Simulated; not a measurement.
All numbers below come from DFT PBE, scalar-relativistic, plane waves, PAW. The screen uses 420 eV, coarse Γ-centred meshes (up to 0.6 Å⁻¹ on the start cell), Gaussian smearing of 0.2 eV, tolerances of 0.08 eV/Å and 0.8 GPa and 16 steps at most, with the symmetry of each start kept. No spin polarisation. Energies are free energies per atom, good to about 0.1 eV/atom between metallic cells, end volumes are rough, and groups of ends are read at 0.1 Å.

Two trial cells of BeTe6, not yet relaxed:

A.

```cif
data_structure
_symmetry_space_group_name_H-M 'I4/mmm'
_symmetry_Int_Tables_number 139
_cell_length_a 8.3368
_cell_length_b 8.3368
_cell_length_c 8.2356
_cell_angle_alpha 90.000
_cell_angle_beta 90.000
_cell_angle_gamma 90.000
_cell_volume 572.39
loop_
_atom_site_label
_atom_site_type_symbol
_atom_site_symmetry_multiplicity
_atom_site_Wyckoff_symbol
_atom_site_fract_x
_atom_site_fract_y
_atom_site_fract_z
_atom_site_occupancy
Be1 Be 2 a 0.00000 0.00000 0.00000 1
Te1 Te 4 e 0.00000 0.00000 0.71288 1
Te2 Te 8 i 0.00000 0.70988 0.00000 1
```

B.

```cif
data_structure
_symmetry_space_group_name_H-M 'Immm'
_symmetry_Int_Tables_number 71
_cell_length_a 6.2112
_cell_length_b 8.5167
_cell_length_c 9.9677
_cell_angle_alpha 90.000
_cell_angle_beta 90.000
_cell_angle_gamma 90.000
_cell_volume 527.28
loop_
_atom_site_label
_atom_site_type_symbol
_atom_site_symmetry_multiplicity
_atom_site_Wyckoff_symbol
_atom_site_fract_x
_atom_site_fract_y
_atom_site_fract_z
_atom_site_occupancy
Be1 Be 2 d 0.50000 0.00000 0.50000 1
Te1 Te 4 j 0.50000 0.00000 0.33135 1
Te2 Te 2 a 0.00000 0.00000 0.00000 1
Te3 Te 4 i 0.00000 0.00000 0.23282 1
Te4 Te 2 c 0.00000 0.00000 0.50000 1
```

Problem. Compare their energies before and after the relaxation.

Solution. As given, A is lower by 1.27 eV/atom. Relaxed, B is lower by 0.23 eV/atom, so the order turns round. A goes from I4/mmm at 40.9 Å³/atom to I4/mmm at 41.7 Å³/atom and gains 0.16 eV/atom. B goes from Immm at 37.7 Å³/atom to Immm at 32.8 Å³/atom and gains 1.67 eV/atom. The closest pair in A goes from Be–Te at 2.36 Å to Be–Te at 2.25 Å. The closest pair in B goes from Be–Te at 1.68 Å to Be–Te at 2.52 Å. At the end: counting Te atoms around Be (those within 1.25 times the shortest such distance or 1.15 times the sum of covalent radii, 1.27 where that leaves under three; a plus sign parts nearer from farther groups), A has Be 2+4 and B has Be 2+2. A holds Te–Te pairs (shortest 2.67 Å); B holds Te–Te nets (shortest 2.94 Å). The lowest end among all the guesses of this search lies 0.23 eV/atom under the better of the two.

Weakly bound directions are ill-defined at this level, which has no dispersion term (I4/mmm), and this can change margins and order among such cells. These runs have no spin–orbit coupling, which can matter for Te.

Cost: of two of the runs behind this (PBE cell relaxation; inputs of 7 atoms), the shorter took 99 s of wall time and the longer 2.7 min, on one thread of Arm Neoverse V2. Launch command: `dft run input.yaml --threads 1 --pin off --max-ram 2560MiB --backend cpu --events-out ev --progress --plain --runs-dir out`. The hosts were shared, and the program was a development build.
